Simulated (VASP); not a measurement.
# Settings for C: band structure

C, Fd-3m (no. 227), 2 atoms in the cell. TB-mBJ; PAW potentials C (PBE set). VASP 6.6.1.

Wanted: band energies at the path's corners within 0.006 eV; gap on the path within 0.003 eV.

What the run is for: bands; Route: KPOINTS_OPT.

Band energies at the path's corners: the two highest filled and two next bands alone, counted from the valence top.

POSCAR:
```
C
1.0
    0.0000000000      1.7833700000      1.7833700000
    1.7833700000      0.0000000000      1.7833700000
    1.7833700000      1.7833700000      0.0000000000
C
2
Direct
    0.7500000000      0.7500000000      0.7500000000
    0.5000000000      0.5000000000      0.5000000000
```

The series start from Plane-wave cutoff (eV): 460; k-point mesh: 9 × 9 × 9; k points a path segment: 12; Precision mode (PREC): Accurate; Aspherical gradient terms in the spheres (LASPH): yes; Electronic threshold (eV): 1e-6. Each series keeps the choices made before it, and each single choice may use up half of a tolerance. Times cover all steps of a run.

## Plane-wave cutoff (eV)

| Plane-wave cutoff (eV) | Band energies at the path's corners, largest deviation (eV) | Gap on the path (eV) | Time (s) |
|---|---|---|---|
| 320 | 0.1072 | 5.0118 | 9.3 |
| 400 | 0.0090 | 4.9424 | 9.7 |
| 460 | 0.0033 | 4.9471 | 12 |
| 520 | 0.0037 | 4.9477 | 16 |
| 640 (reference) | 0.0000 | 4.9495 | 23 |

## k-point mesh

| k-point mesh | Band energies at the path's corners, largest deviation (eV) | Gap on the path (eV) | Time (s) |
|---|---|---|---|
| 4 × 4 × 4 | 0.0267 | 4.9718 | 13 |
| 5 × 5 × 5 | 0.0083 | 4.9564 | 14 |
| 6 × 6 × 6 | 0.0026 | 4.9517 | 16 |
| 7 × 7 × 7 | 0.0009 | 4.9502 | 16 |
| 9 × 9 × 9 | 0.0001 | 4.9495 | 23 |
| 11 × 11 × 11 | 0.0001 | 4.9495 | 30 |
| 13 × 13 × 13 | 0.0001 | 4.9495 | 44 |
| 17 × 17 × 17 (reference) | 0.0000 | 4.9495 | 81 |

## k points a path segment

| k points a path segment | Band energies at the path's corners, largest deviation (eV) | Gap on the path (eV) |
|---|---|---|
| 5 | 0.0000 | 4.9524 |
| 8 | 0.0000 | 4.9526 |
| 12 | 0.0000 | 4.9502 |
| 20 | 0.0000 | 4.9501 |
| 32 (reference) | 0.0000 | 4.9507 |

## Precision mode (PREC)

| Precision mode (PREC) | Band energies at the path's corners, largest deviation (eV) | Gap on the path (eV) | Time (s) |
|---|---|---|---|
| SingleN | 0.0008 | 4.9502 | 8.1 |
| Normal | 0.0001 | 4.9502 | 8.4 |
| Accurate (reference) | 0.0000 | 4.9502 | 16 |

## Aspherical gradient terms in the spheres (LASPH)

| Aspherical gradient terms in the spheres (LASPH) | Band energies at the path's corners, largest deviation (eV) | Gap on the path (eV) | Time (s) |
|---|---|---|---|
| yes | 0.0000 | 4.9502 | 8.1 |
| no | 0.0000 | 4.9502 | 6.1 |

## Electronic threshold (eV)

| Electronic threshold (eV) | Band energies at the path's corners, largest deviation (eV) | Gap on the path (eV) | Time (s) |
|---|---|---|---|
| 0.001 | 0.0001 | 4.9504 | 6.2 |
| 0.0001 | 0.0001 | 4.9502 | 6.8 |
| 1e-5 | 0.0000 | 4.9502 | 7.6 |
| 1e-6 | 0.0000 | 4.9502 | 8.1 |
| 1e-7 (reference) | 0.0000 | 4.9502 | 9.1 |

## Question

The rows run from the loosest to the tightest (no order: aspherical gradient terms in the spheres). For each series: choose the loosest value from which every tighter one stays within half of the tolerance; where there is no order, keep the first row unless others stay within half of the tolerance and take at least 30 % less time, and then take the fastest.

## Answer

- Plane-wave cutoff (eV): 640, the tightest run, since the next looser one is off by more than half of the tolerance (convergence isn't shown beyond it)
- k-point mesh: 7 × 7 × 7
- k points a path segment: 12
- Precision mode (PREC): SingleN
- Aspherical gradient terms in the spheres (LASPH): yes
- Electronic threshold (eV): 0.001

## All choices together

| Input | Band energies at the path's corners, largest deviation (eV) | Gap on the path (eV) | Time (s) |
|---|---|---|---|
| the program's defaults (naive) | 0.0086 | 4.9426 | 3.2 |
| chosen settings | 0.0010 | 4.9504 | 6.2 |
| reference settings throughout | 0.0000 | 4.9499 | 92 |

The chosen settings stay within the tolerance of the reference run, but the reference itself isn't shown to be converged in: Plane-wave cutoff (eV).

## The input

INCAR.step1:
```
SYSTEM = C
  ISMEAR = 0
  SIGMA = 0.03
  LWAVE = .TRUE.
  LCHARG = .FALSE.
  NBANDS = 16
  PREC = SingleN
  LASPH = .TRUE.
  LREAL = .FALSE.
  ALGO = Normal
  EDIFF = 0.001
  NELM = 120
  GGA_COMPAT = .FALSE.
  ENCUT = 640
  EFERMI = MIDGAP
  GGA = PE
```

INCAR.step2, as INCAR.step1 but for:
```
- LWAVE = .TRUE.
- GGA = PE
+ METAGGA = MBJ
+ LWAVE = .FALSE.
+ LMIXTAU = .TRUE.
+ ISTART = 1
```

KPOINTS:
```
Automatic mesh
0
Gamma
  7 7 7
  0 0 0
```

KPOINTS_OPT:
```
path GXWKGLUWLK,UX
12
line-mode
reciprocal
 0.0000000000  0.0000000000  0.0000000000  G
 0.5000000000  0.0000000000  0.5000000000  X

 0.5000000000  0.0000000000  0.5000000000  X
 0.5000000000  0.2500000000  0.7500000000  W

 0.5000000000  0.2500000000  0.7500000000  W
 0.3750000000  0.3750000000  0.7500000000  K

 0.3750000000  0.3750000000  0.7500000000  K
 0.0000000000  0.0000000000  0.0000000000  G

 0.0000000000  0.0000000000  0.0000000000  G
 0.5000000000  0.5000000000  0.5000000000  L

 0.5000000000  0.5000000000  0.5000000000  L
 0.6250000000  0.2500000000  0.6250000000  U

 0.6250000000  0.2500000000  0.6250000000  U
 0.5000000000  0.2500000000  0.7500000000  W

 0.5000000000  0.2500000000  0.7500000000  W
 0.5000000000  0.5000000000  0.5000000000  L

 0.5000000000  0.5000000000  0.5000000000  L
 0.3750000000  0.3750000000  0.7500000000  K

 0.6250000000  0.2500000000  0.6250000000  U
 0.5000000000  0.0000000000  0.5000000000  X
```

Commands (each step's output is kept before the next begins):
```
cat potpaw_PBE.64/C/POTCAR > POTCAR
cp INCAR.step1 INCAR
mpirun -np 1 vasp_std > vasp.out
cp INCAR.step2 INCAR
mpirun -np 1 vasp_std > vasp.out
```

Limits: 12 points a segment give these numbers, but are too few to draw the bands.

The chosen input took VASP 6.6.1 6.2 s on 1 core (AMD EPYC 9R45 (Zen 5)), a shared host.

## An input that fails: too few electronic steps

The electronic loop stops at its limit of 5 steps.

Changes against the starting input:
```
- NELM = 120
+ NELM = 5
```
